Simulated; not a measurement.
An input:

```yaml
crystal:
  lattice:
    - [3.7542362609, 0.0, 0.0]
    - [-1.8771181304, 3.2512639737, 0.0]
    - [0.0, 0.0, 6.130667814]
  atoms:
    - { symbol: La, position: [0.3333333333, 0.6666666667, 0.25], spin: 1.0 }
    - { symbol: La, position: [0.6666666667, 0.3333333333, 0.75], spin: 1.0 }
hamiltonian:
  xc: r2scan
  pseudopotentials:
    kind: paw
    paw:
      La: "pseudopotentials/La.paw"
basis:
  ecutwfc: 500
  fft_grid_basis: typed
kpoints:
  mp_grid: { grid: [10, 10, 5], shift: [0, 0, 0] }
magnetization:
  spin_polarized: true
scf:
  occupations: { method: fermi_dirac, width: 0.05 }
relax:
  max_steps: 60
  f_tol: 0.01
  cell: {}
output:
  write_density: true
  write_potential: true
  elf: true
  volumetric_format: npy
```

Terminal output

```
Engine: dft, x86_64-unknown-linux-gnu
Pseudopotentials: kind: paw
Pseudopotential: La, paw, valence charge 11, recommended cutoff 500 eV (meta_gga) 
Functional definition: r2SCAN
  parameter k0 = 0.174
  parameter k1 = 0.065
  parameter a1 = 4.9479
  exchange = r2scan_x(k0 = k0, k1 = k1, a1 = a1)
  correlation = r2scan_c
Crystal: 2 atoms, lattice volume = 74.831 Å³
Basis set: ecut = 500 eV, 1919 PW (Γ), exchange–correlation on 120×120×180 points (64 copies of the dense FFT grid, shifted against one another)
Bands: 16, of which v1, the nominal top of the filled ones, is band 11 counted from 1 (10 counted from 0)
Symmetry: 24 space group operations
Space group: P63/mmc (ITA 194), of the structure as read, at distance tolerance 4.2e-5 Å
Magnetic group: BNS 194.263 (UNI 1493), of the structure as read, at distance tolerance 4.2e-5 Å
k-points: 42 of 500
Non-local potential: La, projectors of the file, l = 0: 3, l = 1: 2, l = 2: 2, l = 3: 3
PAW form: soft (Blöchl's): semilocal exchange-correlation on the pseudo side does not see the compensation charge
PAW frozen core: La, regenerated for the run's functional (the file was generated under x = pbe(κ = 0.804, μ = 0.2195149727645171), c = pbe(β = 0.06672455060314922))
PAW one-centre angular grid: La, 974 points (default); XC on 160 Gauss nodes
Initial density: superposition of atomic densities (chi_scale 0.1, normalization cell)
Starting moments: Σ|m| = 2 μB on 2 of 2 sites
Initial wavefunctions: pseudopotential atomic-orbital guess
Functional: x = r2scan, c = r2scan; τ floored in thin density (d = 2e-4 eV/Å³)
iter 1 solved again at ethr=2.57e-3 eV; its pass at ethr=3.10e-3 eV (dr2=5.66e-1 eV) is discarded
SCF iter   1: F=—  HF=-12528.968115 eV  |F-HF|=—  |Δ(HF+E_count)|=         —  Δρ=2.13e-2 (↑2.13e-2 ↓8.98e-3)  dr2=6.08e-1  dr2_τ=3.99e-3  dr2_m=6.77e-2  M=1.196 μB ∫|m|=1.196 μB  β_m=0.75  ethr=2.57e-3  ⟨swp⟩=2.8  Hψ=9853  notcnv=0
Mixer restart at iter 1: flushing history
spin=Collinear: Kerker preconditioning applied to the charge; magnetization (m = ρ↑ − ρ↓) channel mixes plain (no charge-response kernel on spin).
SCF iter   2: F=—  HF=-12529.188028 eV  |F-HF|=—  |Δ(HF+E_count)|=   2.20e-1  Δρ=1.16e-2 (↑1.16e-2 ↓8.07e-3)  dr2=3.03e-1  dr2_τ=1.68e-3  dr2_m=7.58e-3  M=1.100 μB ∫|m|=1.100 μB  β_m=0.35  ethr=2.57e-3  ⟨swp⟩=3.1  Hψ=2375  notcnv=0  κ⁻¹=1.0e0(r=1)
...
basis re-selected at this cell: Δ(F+E_penalty+E_count) = -6.024e-4 eV, ΔP = +0.001 GPa vs the last step (what re-selecting the basis moved, of the pressure what is left beyond the Pulay correction that the steps carried, after the strain that the cell walked since its last selection, with what the two solves' SCF thresholds leave and, on support functions, any second-order correction that the steps lacked; it is no measure of the basis error at this ecutwfc). The dense FFT grid was sized anew with the basis: this SCF ran on 30×30×48 points, the steps before it on 30×30×45, so part of this shift can come from that change (see relax.cell in the input reference). This SCF's stress stands 1.98e-2 GPa from its target on what of the cell is left free (relax.cell.stress_tol is 5.00e-2 GPa) and its largest allowed force component is 2.08e-17 eV/Å (relax.f_tol is 1.00e-2 eV/Å): within both
SCF converged after 9 iterations
Stability not checked: this state was not tested for a lower state beside it, because the mixer in use, unlike msr1, does not test its closes by its own steps (another_mixer; see scf.mixing.algorithm and scf.lower_state_search)
Magnetization: 1.1508 μB (11.5754 up, 10.4246 down)
Absolute magnetization: 1.3990 μB (∫|ρ↑−ρ↓|, with the PAW one-centre terms)
Spin contamination: 0.1512 ħ² per cell (⟨S²⟩ above its minimum at these occupations)
Per-site moments (μB) at R_I (Å): [(0.37739182778444125, 1.5701196530621089), (0.3773918277844412, 1.5701196530621089)]
Free energy (F): -12529.317444 eV
Harris-Foulkes:  -12529.317444 eV  (|F-HF|=9.09e-12)
Internal energy: -12529.293727 eV  (E = F + TS)
E sigma→0 (E₀):  -12529.305585 eV
Entropy (-TS):   -0.023717 eV (-11.859 meV/atom)
Fermi energy:    10.556739 eV
--- Per-component energies (eV) ---
  E_band       = -117.561907
  E_kinetic    = 384.004453
  E_local      = -698.364245  (includes V_loc(G=0)·N_el)
  E_nonlocal   = 186.138690
  E_hartree    = 218.864875
  E_xc         = -263.254207
  E_vxc        = -319.656451  (∫ρ·V_xc dr)
  E_paw        = -10873.954063  (= ΣΔE_a)
  E_vpaw       = -124.001869  (= ΣTr[D̂ρ^β])
  E_aug_tail   = 0.000000  (compensation charges beyond the density's cutoff)
  E_vtau       = 16.587751  (kinetic-family band-sum trace: ∫τ·v_τ [+ j·A + Jᵃ·Aᵃ] dr)
  E_ewald      = -1482.866254
  E_core_change = 0.137025  (= ΣΔE_core)
  E_smearing   = -0.023717  (= −TS)
  E_closure    = 0.000000  (closes the sum)
  Σ components = -12529.317444   (vs F -12529.317444, Δ=0.00e0)
--- Forces (eV/Å), atoms counted from 1 ---
  atom   1  La    -0.00000000     0.00000000     0.00000000
  atom   2  La     0.00000000    -0.00000000     0.00000000
  max |Σ_I F_I| component: 4.63e-18 eV/Å
--- Stress (GPa, compression-positive) ---
       -0.002536      -0.000000       0.000000
        0.000000      -0.002536       0.000000
        0.000000       0.000000       0.019846
  P = ⅓ Tr σ = 0.0049 GPa (0.049 kbar)
--- Band table (eV; the first three rows and the last of 84) ---
  k-point 0 ↑: bands = ["-23.6688", "-23.4873", "-7.6005", "-6.4522", "-6.4522", "-6.3112", "-6.2921", "-6.2921", "6.8992", "8.3189", "11.6628", "11.8089", "11.8089", "12.0844", "12.1815", "12.2136"]
  k-point 1 ↑: bands = ["-23.6519", "-23.5051", "-7.4897", "-6.4494", "-6.4371", "-6.4371", "-6.3076", "-6.3076", "7.1993", "8.3908", "11.3514", "11.7560", "11.7835", "11.7835", "11.9753", "12.1195"]
  k-point 2 ↑: bands = ["-23.6072", "-23.5512", "-7.1892", "-6.7935", "-6.3975", "-6.3975", "-6.3480", "-6.3480", "7.9137", "8.4177", "10.8532", "10.9790", "11.7986", "11.7986", "11.9318", "11.9318"]
  k-point 41 ↓: bands = ["-23.3080", "-23.3015", "-7.0840", "-7.0832", "-6.8771", "-6.7823", "-6.3740", "-6.3375", "9.7249", "10.0350", "10.5313", "10.5996", "11.8490", "11.9865", "12.1884", "12.2656"]
--- Relaxed structure (3 steps of the walk, 3 accepted, 1 SCFs on fresh bases) ---
  F+E_penalty+E_count = -12529.31744385 eV   max|allowed force component| = 2.082e-17 eV/Å   (the final SCF, on the basis selected at the relaxed cell)
  cell:  # Å, volume = 78.1634 Å³
    - [3.8063506740899613, -2.9268138482811136e-11, 0.0]
    - [-1.9031753370196336, 3.2963963794885625, 0.0]
    - [0.0, 0.0, 6.229525441397718]
  atoms:
    - { symbol: La, position: [0.3333333333333334, 0.6666666666666669, 0.25000000000000006] }
    - { symbol: La, position: [0.6666666666666665, 0.3333333333333333, 0.7500000000000002] }
```

Run time: a run of the r2SCAN relaxation behind this (2 atoms in its input) needed 52 s (wall time) on 2 threads of Arm Neoverse V1, with a peak memory of 0.63 GiB. Command: `dft run input.yaml --threads 2 --pin off --max-ram 6144MiB --backend cpu --events-out ev --progress --plain --runs-dir out`. The host was shared, so the time is rough. The program was a development build.
